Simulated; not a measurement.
zincblende-structured LaN

Method: PBE, scalar-relativistic; no spin polarisation; PAW, 420 eV, 10×10×10 k-mesh, Gaussian smearing of 0.05 eV; PAW files: the program's generated set soft_2.

```
La N
1.0
     0.00000    2.80646    2.80646
     2.80646    0.00000    2.80646
     2.80646    2.80646    0.00000
La N
1 1
Direct
  0.00000 0.00000 0.00000
  0.25000 0.25000 0.25000
```

This is a trial structure; measured cells of the compound in the Crystallography Open Database are in space group Fm-3m (rock salt).

Elastic constants come from the stress of slightly strained cells with relaxed atoms, in GPa, Voigt order xx, yy, zz, yz, xz, xy in the Cartesian frame of the vectors above.

```
99 80 80  0  0  0
80 99 80  0  0  0
80 80 99  0  0  0
 0  0  0 31  0  0
 0  0  0  0 31  0
 0  0  0  0  0 31
```

Problem. Is the crystal mechanically stable, and what are its polycrystalline moduli?

Solution. Stable against homogeneous strain: the smallest eigenvalue of the tensor is 19.6 GPa. Hill averages: K = 86 GPa, G = 19.7 GPa, E = 55 GPa, ν = 0.39.

For a cubic crystal three numbers say it all: C11 = 99.3, C12 = 79.7, C44 = 31.2 GPa. K = (C11 + 2C12)/3 = 86.2 GPa. The two shear moduli are C44 and C′ = (C11 − C12)/2 = 9.8 GPa, so Zener's ratio C44/C′ is 3.18: the crystal is stiffest along ⟨111⟩ and softest along ⟨100⟩. The Cauchy pressure C12 − C44 is 48 GPa; pair forces would make it zero if every atom sat on a centre of inversion, which isn't so here, so internal relaxation also enters.

The equation of state, an independent route, gives B0 = 86 GPa, against 86 GPa here.

It ran for 66 s on 2 threads of Arm Neoverse N1, on a shared host, peak memory 0.43 GiB.

No spin–orbit coupling, a notable omission for heavy elements.
